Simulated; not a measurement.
ZrAl from its elements: all-electron against pseudopotential results

```yaml
crystal:
  lattice:
    - [1.68709, -5.46386, 0.00000]
    - [1.68709, 5.46386, 0.00000]
    - [0.00000, 0.00000, 4.28215]
  atoms:
    - { symbol: Zr, position: [0.15992, 0.84008, 0.75000] }
    - { symbol: Zr, position: [0.84008, 0.15992, 0.25000] }
    - { symbol: Al, position: [0.42854, 0.57146, 0.75000] }
    - { symbol: Al, position: [0.57146, 0.42854, 0.25000] }
```

The cell comes from a relaxation on PAW files under the same functional, begun from a database entry that needn't be the ground state.

All numbers are PBE results (scalar-relativistic) from the program, with a Γ-centred 11×11×9 k mesh, Fermi–Dirac smearing of 0.05 eV, no spin polarisation. Methods: LAPW: all electrons, basis error target 0.5 meV/atom; PAW: frozen-core files, cutoff 420 eV; norm-conserving: pseudopotentials, cutoff 898 eV.

The elements are taken as Al fcc, Zr hcp, each relaxed on PAW files under the same functional and computed by the same method as the compound; zero-point and thermal terms are left out.

The norm-conserving files are those that the library serves for this functional.

Question: Give the formation energy by each method, with the residual pressure at this cell and the LAPW gap.

Answer: 

```json
{"method": "LAPW", "ΔE(formation) (eV/atom)": "-0.469", "P at this cell (GPa)": "-0.01", "gap (eV)": "0.00"}
{"method": "PAW", "ΔE(formation) (eV/atom)": "-0.468", "P at this cell (GPa)": "0.00", "gap (eV)": "–"}
{"method": "norm-conserving", "ΔE(formation) (eV/atom)": "-0.469", "P at this cell (GPa)": "-0.02", "gap (eV)": "–"}
```

Question: Give the LAPW value for one formula unit in kJ/mol.

Answer: -0.469 eV/atom × 2 atoms × 96.485 kJ/(mol·eV) = -90.5 kJ/mol, at zero temperature and without zero-point motion.

Run times: 3 timed runs behind this (inputs of 4 atoms) needed 13 s to 1.8 min of wall time each, on one thread of Intel Xeon Platinum 8488C (Sapphire Rapids). Launch command: `dft run input.yaml --threads 1 --pin off --max-ram 3072MiB --backend cpu --events-out ev --progress --plain --runs-dir out`. The hosts were shared, so the times are rough. The program was a development build.
